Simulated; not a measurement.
CsCl, CsCl type, relaxed with r2SCAN in a PAW code. It is cubic, Pm-3m (No. 221); conventional cell a = 4.141 Å, 35.50 Å³ an atom. Cs is surrounded by 8 Cl at 3.59 Å; Cl is surrounded by 8 Cs at 3.59 Å.

The axes x, y and z are those of this cell:
```xyz
2
Lattice="4.1407 0.0000 0.0000 0.0000 4.1407 0.0000 0.0000 0.0000 4.1407" Properties=species:S:1:pos:R:3 pbc="T T T"
Cs    0.0000    0.0000    0.0000
Cl    2.0703    2.0703    2.0703
```

Unstrained: The PBE gap is direct at Γ: 5.214 eV. With r2SCAN the gap is 5.913 eV and direct, at Γ. HSE06 gives a direct gap of 6.527 eV at Γ. Meshes: PBE 6×6×6, r2SCAN 6×6×6, HSE06 4×4×4. Strains are changes of length per length, and xy shears are angles. After each strain the atoms were relaxed again with r2SCAN in this cell and within any symmetry left, so distortions that break it or need a larger cell weren't tested; points keep the names that they have in the unstrained zone. Spin-unpolarised throughout; all numbers are computed.

Q: One strain changed the r2SCAN stress by xx -0.51, yy -0.51, zz -0.51, xy -0.13, xz -0.13, yz -0.13 GPa (compression positive) and the gap by -0.148 eV (PBE), -0.070 eV (r2SCAN), -0.159 eV (HSE06). Which kind of strain was it, and roughly how large?

A: Uniaxial +3.29 % along [111], other directions held. The pattern of the stress gives the kind; the size needs the stiffness, so it is an estimate.

Q: Apply xy shear, engineering strain (angle) +2.06 %. How far does the gap move, against the unstrained cell?

A: PBE: the gap goes from 5.214 to 5.206 eV (-0.007 eV); with r2SCAN the top three valence levels at Γ, degenerate before, become 1+1+1 from the top over 16 meV. r2SCAN: the gap goes from 5.913 to 5.905 eV (-0.008 eV). HSE06: the gap goes from 6.527 to 6.519 eV (-0.008 eV). The r2SCAN energy rises by 0.4 meV an atom.

Q: One strain changed the r2SCAN stress by xx +2.23, yy +2.23, zz +1.02 GPa (compression positive) and the gap by -0.001 eV (PBE), -0.199 eV (r2SCAN), -0.038 eV (HSE06). Which kind of strain was it, and roughly how large?

A: Biaxial -3.97 % in x and y, z held. The pattern of the stress gives the kind; the size needs the stiffness, so it is an estimate.

The runs are scalar-relativistic, without spin-orbit coupling.

The meshes of the hybrids are coarse, so their gaps aren't converged to the digits shown.

The splittings at Γ are without spin-orbit coupling, which regroups them where it is of like size.

Wall times with 2 atoms in the input: PBE single point (3 runs), 0.62 to 0.86 s each on 4 threads; PBE band structure, 1.2 s on 2 threads; r2SCAN single point (4 runs), 1.5 to 2.1 s each on 2 to 4 threads; PBE relaxation, 2.1 s on 2 threads; r2SCAN relaxation, 6.2 s on 2 threads; HSE06 single point (4 runs), 12 to 20 s each on 2 to 4 threads. They ran on Arm Neoverse V2 (where recorded). Launch command of the longest: `dft run input.yaml --threads 2 --pin off --max-ram 2211MiB --backend cpu --events-out ev --progress --plain --runs-dir out`. This isn't a like-for-like benchmark. Some hosts were shared with other jobs. The program was a development build.
